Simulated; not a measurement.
input.yaml

```yaml
crystal:
  lattice:
    - [3.7531200533, 0.0, 0.0]
    - [-1.8765600267, 3.2502973096, 0.0]
    - [0.0, 0.0, 2.3586401226]
  atoms:
    - { symbol: Fe, position: [1.0, 0.0, 0.0] }
    - { symbol: Fe, position: [0.3333333333, 0.6666666667, 0.5] }
    - { symbol: Fe, position: [0.6666666667, 0.3333333333, 0.5] }
hamiltonian:
  xc: pbe
  pseudopotentials:
    kind: paw
    paw:
      Fe: "pseudopotentials/Fe.paw"
basis:
  ecutwfc: 420
  fft_grid_basis: typed
kpoints:
  mp_grid: { grid: [12, 12, 17], shift: [0, 0, 0] }
magnetization:
  spin_polarized: false
scf:
  occupations: { method: fermi_dirac, width: 0.1 }
output:
  stress: true
```

and its output:

```
Engine: dft, x86_64-unknown-linux-gnu
Pseudopotentials: kind: paw
Pseudopotential: Fe, paw, valence charge 16, recommended cutoff 420 eV (normal) 
Functional definition: PBE
  parameter kappa = 0.804
  parameter beta = 0.06672455060314922
  exchange = pbe_x(kappa = kappa, mu = beta*pi^2/3)
  correlation = pbe_c(beta = beta)
Crystal: 3 atoms, lattice volume = 28.772 Å³
Basis set: ecut = 420 eV, 559 PW (Γ)
Bands: 29, of which v1, the nominal top of the filled ones, is band 24 counted from 1 (23 counted from 0)
Symmetry: 24 space group operations
Space group: P6/mmm (ITA 191), of the structure as read, at distance tolerance 3.1e-5 Å
k-points: 171 of 2448
Non-local potential: Fe, projectors of the file, l = 0: 3, l = 1: 2, l = 2: 3, l = 3: 1
PAW form: soft (Blöchl's): semilocal exchange-correlation on the pseudo side does not see the compensation charge
PAW one-centre angular grid: Fe, 590 points (default); XC on 64 Gauss nodes
Initial density: superposition of atomic densities (neutral atoms: chi_scale 0, normalization atom), corrected by the library's trained network
Initial wavefunctions: pseudopotential atomic-orbital guess
Functional: x = pbe(κ = 0.804, μ = 0.2195149727645171), c = pbe(β = 0.06672455060314922)
SCF iter   1: F=—  HF=-13440.610586 eV  |F-HF|=—  |Δ(HF+E_count)|=         —  Δρ=4.74e-2  dr2=6.75e-1  ethr=1.77e-3  ⟨swp⟩=5.4  Hψ=36718  notcnv=0  defer=132
automatic band count: the SCF goes on with 34 bands, as 29 were too few: the levels above may hold too much charge
SCF iter   2: F=—  HF=-13440.596979 eV  |F-HF|=—  |Δ(HF+E_count)|=   1.36e-2  Δρ=3.34e-2  dr2=3.66e-1  ethr=1.41e-3  ⟨swp⟩=1.1  Hψ=7211  notcnv=0  defer=138
SCF iter   3: F=—  HF=-13440.585491 eV  |F-HF|=—  |Δ(HF+E_count)|=   1.15e-2  Δρ=7.55e-3  dr2=1.23e-2  ethr=7.62e-4  ⟨swp⟩=1.0  Hψ=5630  notcnv=0  defer=152
SCF iter   4: F=—  HF=-13440.584236 eV  |F-HF|=—  |Δ(HF+E_count)|=   1.26e-3  Δρ=9.59e-4  dr2=6.61e-5  ethr=2.55e-5  ⟨swp⟩=1.0  Hψ=5627  notcnv=0  defer=152
SCF iter   5: F=—  HF=-13440.584284 eV  |F-HF|=—  |Δ(HF+E_count)|=   4.79e-5  Δρ=3.20e-4  dr2=1.80e-5  ethr=1.38e-7  ⟨swp⟩=2.1  Hψ=8808  notcnv=0  defer=153
SCF iter   6: F=—  HF=-13440.584283 eV  |F-HF|=—  |Δ(HF+E_count)|=   9.49e-7  Δρ=4.50e-5  dr2=4.71e-7  ethr=3.74e-8  ⟨swp⟩=1.0  Hψ=5627  notcnv=0  defer=153
SCF iter   7: F=-13440.584283 eV  HF=-13440.584283 eV  |F-HF|=1.86e-8  |Δ(HF+E_count)|=   4.40e-8  Δρ=8.73e-6  dr2=1.77e-8  ethr=2.08e-10  ⟨swp⟩=4.8  Hψ=20119  notcnv=0
SCF 1 converged in 7 iterations: F = -13440.584283 eV  dr2 = 1.77e-8
SCF converged after 7 iterations
Free energy (F): -13440.584283 eV
Harris-Foulkes:  -13440.584283 eV  (|F-HF|=1.86e-8)
Internal energy: -13440.426138 eV  (E = F + TS)
E sigma→0 (E₀):  -13440.505211 eV
Entropy (-TS):   -0.158145 eV (-52.715 meV/atom)
Fermi energy:    22.820098 eV
--- Per-component energies (eV) ---
  E_band       = -458.363689
  E_kinetic    = 1074.524511
  E_local      = -5580.810692  (includes V_loc(G=0)·N_el)
  E_nonlocal   = 640.153370
  E_hartree    = 2379.771083
  E_xc         = -360.976421
  E_vxc        = -465.383214  (∫ρ·V_xc dr)
  E_paw        = -4091.670301  (= ΣΔE_a)
  E_vpaw       = -886.395955  (= ΣTr[D̂ρ^β])
  E_aug_tail   = 0.002710  (compensation charges beyond the density's cutoff)
  E_ewald      = -7501.420398
  E_smearing   = -0.158145  (= −TS)
  E_closure    = 0.000000  (closes the sum)
  Σ components = -13440.584283   (vs F -13440.584283, Δ=0.00e0)
--- Stress (GPa, compression-positive) ---
       28.688206       0.000000       0.000000
        0.000000      28.688206       0.000000
        0.000000       0.000000      25.674286
  P = ⅓ Tr σ = 27.6836 GPa (276.836 kbar)
```

Cost: the PBE equation of state behind this (3 atoms in its input) needed 15 s of wall time on one thread (processor not recorded). The program was a development build.
